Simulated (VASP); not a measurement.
Here is a VASP 6.6.1 calculation.

Contents of POSCAR:

```
Sb
1.0
    0.0000000000      3.5405167084      3.5405167084
    3.5405167084      0.0000000000      3.5405167084
    3.5405167084      3.5405167084      0.0000000000
Sb
2
Direct
    0.0000000000      0.0000000000      0.0000000000
    0.2500000000      0.2500000000      0.2500000000
```

File INCAR.step1:

```
SYSTEM = Sb
PREC = Accurate
ENCUT = 520
ISMEAR = -1
SIGMA = 0.05
LREAL = .FALSE.
LASPH = .TRUE.
NELM = 100
NBANDS = 12
GGA = PE
ALGO = Normal
EDIFF = 1E-4
LWAVE = .TRUE.
LCHARG = .FALSE.
```

The input INCAR.step2:

```
SYSTEM = Sb
PREC = Accurate
ENCUT = 520
EDIFF = 1E-7
ISMEAR = -1
SIGMA = 0.05
LREAL = .FALSE.
LASPH = .TRUE.
NELM = 100
ALGO = Normal
ISIF = 2
LWAVE = .FALSE.
LCHARG = .TRUE.
METAGGA = R2SCAN
LMIXTAU = .TRUE.
LELF = .TRUE.
LVHAR = .TRUE.
NBANDS = 12
ISTART = 1
```

KPOINTS

```
Automatic mesh
0
G
  10 10 10
  0 0 0
```

Potentials or basis: VASP PAW PBE potentials, release 64 (Sb).

The run is started by

```sh
$ cat potpaw_PBE.64/Sb/POTCAR > POTCAR
$ cp INCAR.step1 INCAR
$ mpirun -np 1 vasp_std > vasp.out
$ cp INCAR.step2 INCAR
$ mpirun -np 1 vasp_std > vasp.out
```

Q: Predict the pressure.

A: -1.8 GPa.

Q: What does it give for the band gap on the k mesh?

A: None (metal or under the smearing width).

Caveat: the PAW data sets were made with another functional, which shifts forces and pressure a little. Spin-orbit coupling is left out, which matters for the levels of Sb.

Cost: the r2SCAN single point behind this (2 atoms in its input) took 3.5 min of wall time on one MPI rank of Intel Xeon Platinum 8175M (Skylake/Cascade Lake). The host was shared, so the time is rough.
